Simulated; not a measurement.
An input:

```yaml
crystal:
  lattice:
    - [-1.8321066388, 1.8320590686, 1.2951713111]
    - [1.8320590686, -1.8321066388, 1.2951713111]
    - [3.0831688151, 3.0831688151, -1.295258436]
  atoms:
    - { symbol: W, position: [0.9999924972, 7.5028e-06, 0.0] }
    - { symbol: W, position: [0.7500075028, 0.2499924972, 0.5] }
hamiltonian:
  xc: revpbe
  pseudopotentials:
    kind: paw
    paw:
      W: "pseudopotentials/W.paw"
basis:
  ecutwfc: 420
  fft_grid_basis: typed
kpoints:
  mp_grid: { grid: [15, 15, 8], shift: [0, 0, 0] }
magnetization:
  spin_polarized: false
scf:
  occupations: { method: fermi_dirac, width: 0.1 }
  lower_state_search: "off"
output:
  stress: true
```

Output

```
Engine: dft, aarch64-unknown-linux-gnu
Pseudopotentials: kind: paw
Pseudopotential: W, paw, valence charge 14, recommended cutoff 420 eV (normal) 
Functional definition: revPBE
  parameter kappa = 1.245
  parameter beta = 0.06672455060314922
  exchange = pbe_x(kappa = kappa, mu = beta*pi^2/3)
  correlation = pbe_c(beta = beta)
Crystal: 2 atoms, lattice volume = 29.264 Å³
Basis set: ecut = 420 eV, 587 PW (Γ)
Bands: 18, of which v1, the nominal top of the filled ones, is band 14 counted from 1 (13 counted from 0)
Symmetry: 4 space group operations
Space group: C2/c (ITA 15), of the structure as read, at distance tolerance 3.1e-5 Å
k-points: 488 of 1800
Non-local potential: W, projectors of the file, l = 0: 3, l = 1: 2, l = 2: 2, l = 3: 1
PAW form: soft (Blöchl's): semilocal exchange-correlation on the pseudo side does not see the compensation charge
PAW frozen core: W, regenerated for the run's functional, and the local potential with it (the file was generated under x = pbe(κ = 0.804, μ = 0.2195149727645171), c = pbe(β = 0.06672455060314922))
PAW one-centre angular grid: W, 590 points (default); XC on 64 Gauss nodes
Initial density: superposition of atomic densities (neutral atoms: chi_scale 0, normalization atom), corrected by the library's trained network
Initial wavefunctions: pseudopotential atomic-orbital guess
Functional: x = revpbe(κ = 1.245, μ = 0.2195149727645171), c = pbe(β = 0.06672455060314922)
SCF iter   1: F=—  HF=-20786.699643 eV  |F-HF|=—  |Δ(HF+E_count)|=         —  Δρ=6.23e-3  dr2=3.99e-3  ethr=1.77e-3  ⟨swp⟩=5.1  Hψ=37290  notcnv=0
SCF iter   2: F=—  HF=-20786.700281 eV  |F-HF|=—  |Δ(HF+E_count)|=   6.38e-4  Δρ=3.70e-3  dr2=1.49e-3  ethr=1.43e-5  ⟨swp⟩=1.8  Hψ=14616  notcnv=0
SCF iter   3: F=—  HF=-20786.700366 eV  |F-HF|=—  |Δ(HF+E_count)|=   8.45e-5  Δρ=2.65e-4  dr2=1.05e-5  ethr=5.32e-6  ⟨swp⟩=2.6  Hψ=12256  notcnv=0
SCF iter   4: F=—  HF=-20786.700364 eV  |F-HF|=—  |Δ(HF+E_count)|=   1.64e-6  Δρ=6.17e-5  dr2=6.72e-7  ethr=3.76e-8  ⟨swp⟩=2.0  Hψ=15647  notcnv=0
iter 5 did not close the SCF: its close was put off for the readings that it lacked (scf_convergence_deferred on its scf_iter line)
SCF iter   5: F=-20786.700364 eV  HF=-20786.700364 eV  |F-HF|=3.22e-9  |Δ(HF+E_count)|=   8.89e-8  Δρ=1.38e-5  dr2=2.46e-8  ethr=2.40e-9  ⟨swp⟩=3.0  Hψ=16228  notcnv=0
SCF iter   6: F=-20786.700364 eV  HF=-20786.700364 eV  |F-HF|=2.22e-10  |Δ(HF+E_count)|=   8.51e-9  Δρ=1.96e-6  dr2=6.42e-10  ethr=8.77e-11  ⟨swp⟩=2.1  Hψ=28957  notcnv=0
SCF 1 converged in 6 iterations: F = -20786.700364 eV  dr2 = 6.42e-10
SCF converged after 6 iterations
Free energy (F): -20786.700364 eV
Harris-Foulkes:  -20786.700364 eV  (|F-HF|=2.22e-10)
Internal energy: -20786.666329 eV  (E = F + TS)
E sigma→0 (E₀):  -20786.683346 eV
Entropy (-TS):   -0.034035 eV (-17.018 meV/atom)
Fermi energy:    24.525781 eV
--- Per-component energies (eV) ---
  E_band       = -102.764598
  E_kinetic    = 911.333602
  E_local      = -1098.563414  (includes V_loc(G=0)·N_el)
  E_nonlocal   = 1.776098
  E_hartree    = 407.378046
  E_xc         = -537.795223
  E_vxc        = -482.052120  (∫ρ·V_xc dr)
  E_paw        = -17143.851426  (= ΣΔE_a)
  E_vpaw       = -250.013976  (= ΣTr[D̂ρ^β])
  E_aug_tail   = -0.000113  (compensation charges beyond the density's cutoff)
  E_ewald      = -3326.918892
  E_core_change = -0.025006  (= ΣΔE_core)
  E_smearing   = -0.034035  (= −TS)
  E_closure    = 0.000000  (closes the sum)
  Σ components = -20786.700364   (vs F -20786.700364, Δ=0.00e0)
--- Stress (GPa, compression-positive) ---
       46.452698       1.917508      -0.024594
        1.917508      46.452698      -0.024594
       -0.024594      -0.024594      45.933914
  P = ⅓ Tr σ = 46.2798 GPa (462.798 kbar)
```

Run time: the revPBE equation of state behind this (2 atoms in its input) took 17 s on 2 threads (processor not recorded). The program was a development build.
